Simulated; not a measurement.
**Cr (omega type): how the settings move a single-point run**

Question: which choices in the input matter for Cr (omega type)?

Method: reference: DFT, PBE, all-electron PAW with datasets made for the crystal, scalar-relativistic.

1 further run of the same task is left out (it didn't finish).

### Step 1. The system as given

Symmetry: P6/mmm, No. 191, hexagonal system. Conventional cell: a = 4.051 Å, b = 4.051 Å, c = 2.201 Å, α = 90.00°, β = 90.00°, γ = 120.00°. Cr (site symmetry 6/mmm) has 2 Cr at 2.20 Å as nearest neighbours. Cr (site symmetry -6m2) is surrounded by 5 Cr at 2.20 to 2.34 Å.

As a file:

```xyz
3
Lattice="4.0511 0.0000 0.0000 -2.0256 3.5084 0.0000 0.0000 0.0000 2.2014" Properties=species:S:1:pos:R:3 pbc="T T T"
Cr    0.0000    0.0000    0.0000
Cr    0.0000    2.3389    1.1007
Cr    2.0256    1.1695    1.1007
```

### Step 2. Reference

File input.yaml:

```yaml
crystal:
  lattice:
    - [4.0511454749, 0.0, 0.0]
    - [-2.0255727374, 3.5083948956, 0.0]
    - [0.0, 0.0, 2.2013858326]
  atoms:
    - { symbol: Cr, position: [0.0, 0.0, 0.0], spin: 2.0 }
    - { symbol: Cr, position: [0.3333333333, 0.6666666667, 0.5], spin: 2.0 }
    - { symbol: Cr, position: [0.6666666667, 0.3333333333, 0.5], spin: 2.0 }
magnetization:
  spin_polarized: true
kpoints:
  mp_grid: { grid: [10, 10, 14] }
scf:
  occupations: { method: fermi_dirac, width: 0.1 }
hamiltonian:
  xc: pbe
  pseudopotentials: { kind: all_electron, datasets: crystal }
output:
  forces: true
  stress: true
  eigenvalues: true
```

Command:

```console
$ dft run input.yaml --threads 2 --pin off --max-ram 6144MiB --backend cpu --events-out ev --progress --plain --runs-dir out
```

### Step 3. The same system, input altered

Edit input.yaml of step 2 so:

```diff
@@ -15,2 +15,3 @@
   occupations: { method: fermi_dirac, width: 0.1 }
+  algorithm: direct_min
 hamiltonian:
```

### Step 5. Changing settings: occupations.method cold, occupations.width 0.15

Edit input.yaml of step 2 so:

```diff
@@ -14,3 +14,3 @@
 scf:
-  occupations: { method: fermi_dirac, width: 0.1 }
+  occupations: { method: cold, width: 0.15 }
 hamiltonian:
```

(Steps that only read results are left out.)

Q: Predict the outcome of this session. Wanted: for each run, ending; energy change; pressure; gap; force.

As calculated:

```csv
run,ending,energy change,pressure (GPa),gap (eV),force (eV/Å),cycles,time
reference,converged,0,39.1,0.00,0.00,7,16 s
1: scf.algorithm direct_min,refused,-,-,-,-,-,0.14 s
"2: occupations.method cold, occupations.width 0.15",converged,+1.9 meV/atom (σ→0),38.7,0.00,0.00,7,17 s
```

Residual by cycle in the longest SCF loop of each run; runs are numbered as in the table. The quantity is the density residual dr2, in eV.

```csv
cycle,reference,run 2
1,0.00628,0.00625
2,0.00687,0.00694
3,0.176,0.304
4,0.102,0.0849
5,3.7e-5,3.6e-5
6,2.2e-5,2.2e-5
7,5.2e-8,2.9e-8
```

What this shows: «occupations.method cold, occupations.width 0.15» moves the energy by +1.9 meV/atom. The structure is not at rest: the sound run finds 39 GPa, so these are no properties of the relaxed crystal.  1 of the 2 altered inputs did not end normally.
